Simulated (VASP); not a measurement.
Runs of VASP 6.6.1 on TiI2. Symmetry: Fm-3m, No. 225, cubic system. Conventional cell: a = 7.334 Å, b = 7.334 Å, c = 7.334 Å, α = 90.00°, β = 90.00°, γ = 90.00°. Around Ti (site symmetry m-3m) lie 8 I at 3.18 Å. I (site symmetry -43m) has 4 Ti at 3.18 Å as nearest neighbours. The cell comes from a database or a generator and needn't be the stable form of this composition.

```csv
level,potentials or basis,gap on the mesh (eV),pressure (GPa),relaxed volume (Å³/atom)
PBE+TS,"VASP PAW PBE potentials, release 64 (Ti_sv, I)",none,0.0,(a)
PBE+D3,"VASP PAW PBE potentials, release 64 (Ti_sv, I)",none,0.0,28.98
PBE+MBD-FI,"VASP PAW PBE potentials, release 64 (Ti_sv, I)",none,0.0,29.02
PBE,"VASP PAW PBE potentials, release 64 (Ti_sv_GW, I_GW)",none,0.0,29.94
PBE+D4,"VASP PAW PBE potentials, release 64 (Ti_sv, I)",none,0.0,28.82
PBE+TS-HI,"VASP PAW PBE potentials, release 64 (Ti_sv, I)",none,0.0,(b)
PBE+D2,"VASP PAW PBE potentials, release 64 (Ti_sv, I)",none,0.0,30.24
PBE,"VASP PAW PBE potentials, release 54 (Ti, I)",none,0.0,30.05
```

Alike in all rows: task relaxation of cell and atoms; no spin polarisation; cell relaxed; k mesh 6 × 6 × 6; cutoff (eV) 600; smearing fermi-dirac 0.05 eV.

**Question.** Fill in the values left out.

**Answer.** (a) 28.40; (b) 28.64.

Caveats: semilocal functionals often make such compounds metallic where correlation or magnetic order opens a gap, which also shifts bond lengths; pairwise dispersion overbinds metals, which lowers pressure and volume (some runs); atom-pairwise D2, TS and ULG terms overbind metals (some runs).

A k mesh can miss the band edges, and the runs leave out spin-orbit coupling on I.

A gap of «none» marks a metal or a gap under the smearing width.

Not every run made on this cell is shown here.

Cost: 8 timed runs behind this (inputs of 3 atoms) took 45 s to 2.9 min of wall time each (median 75 s), on one MPI rank of Intel Xeon 6975P-C (Granite Rapids). For example: PBE+D4 cell relaxation, 48 s; PBE cell relaxation (2 runs), 45 to 67 s each; PBE+D3 cell relaxation, 71 s; PBE+D2 cell relaxation, 86 s. Launch command: `mpirun -np 1 vasp_std > vasp.out`. This isn't a like-for-like benchmark. The hosts were shared, so the times are rough.
